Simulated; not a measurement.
Computed with DFT PBE, scalar-relativistic, plane waves, PAW, and for the lanthanide a 4f-in-core norm-conserving potential. All cells share a 630 eV cutoff and Γ-centred k meshes spaced about 0.3 Å⁻¹ or finer (0.25 for metals, 2π included). No spin polarisation in the final relaxations.

These are static total energies at zero pressure. All come from trial cells, and lower structures may exist.

Problem. Which of these relaxed structures of DyAgH2 is the lowest in energy?
1.

```
Dy Ag H
1.0
     3.78018    0.00000    0.00000
     0.00000    3.78018    0.00000
     0.00000    0.00000    7.61253
Dy Ag H
2 2 4
Direct
  0.50000 0.00000 0.65181
  0.00000 0.50000 0.34819
  0.00000 0.00000 0.00000
  0.50000 0.50000 0.00000
  0.50000 0.00000 0.35110
  0.00000 0.50000 0.64890
  0.00000 0.00000 0.50000
  0.50000 0.50000 0.50000
```

2.

```
Dy Ag H
1.0
     4.93633    0.00000    0.00000
     0.00000    3.56592    0.00000
     0.00000    0.00000    5.81666
Dy Ag H
2 2 4
Cartesian
  1.2341 1.7830 4.6815
  3.7022 1.7830 1.1352
  1.2341 0.0000 2.2337
  3.7022 0.0000 3.5830
  2.4682 0.0000 0.0000
  0.0000 0.0000 0.0000
  1.2341 1.7830 1.0594
  3.7022 1.7830 4.7573
```

3.

```
Dy Ag H
1.0
    -2.17122    2.17122    5.54157
     2.17122   -2.17122    5.54157
     2.17122    2.17122   -5.54157
Dy Ag H
2 2 4
Direct
  0.00000 0.00000 0.00000
  0.75000 0.25000 0.50000
  0.50000 0.50000 0.00000
  0.25000 0.75000 0.50000
  0.20032 0.20032 0.00000
  0.79968 0.79968 0.00000
  0.54968 0.04968 0.50000
  0.95032 0.45032 0.50000
```

4.

```
Dy Ag H
1.0
     3.94466    0.00000    0.00000
     0.00000    3.94466    0.00000
     0.00000    0.00000    3.23409
Dy Ag H
1 1 2
Cartesian
  0.0000 0.0000 0.0000
  1.9723 1.9723 1.6170
  0.0000 1.9723 1.6170
  1.9723 0.0000 1.6170
```

Solution. 3. It has space group I4_1/amd (No. 141); the next, 2, with space group Pmma (No. 51), lies 48 meV/atom higher. Counting H atoms around Ag and Dy (those within 1.25 times the shortest such distance or 1.15 times the sum of covalent radii, 1.27 where that leaves under three; a plus sign parts nearer from farther groups), the lowest has Dy 6, Ag 4 and the next has Dy 1+6, Ag 2+2.

With hydrogen, zero-point motion can shift such differences by 10 meV/atom or more. With atoms moved at random, I4_1/amd and Pmma came back. Without a clear test, and held by symmetry: P4/nmm and P4/mmm. Some candidate types were left out of the draw beforehand, so a known form may be missing.

The lanthanide is trivalent by construction, without f bands, f moments or other valences.

Time and hardware: 8 of the runs behind this (PBE cell relaxation; inputs of 4 to 8 atoms) took 18 s to 3.2 min of wall time each (median 1.7 min), on one thread of Arm Neoverse V2. Launch command: `dft run input.yaml --threads 1 --pin off --max-ram 2816MiB --backend cpu --events-out ev --progress --plain --runs-dir out`. The hosts were shared, and the program was a development build.
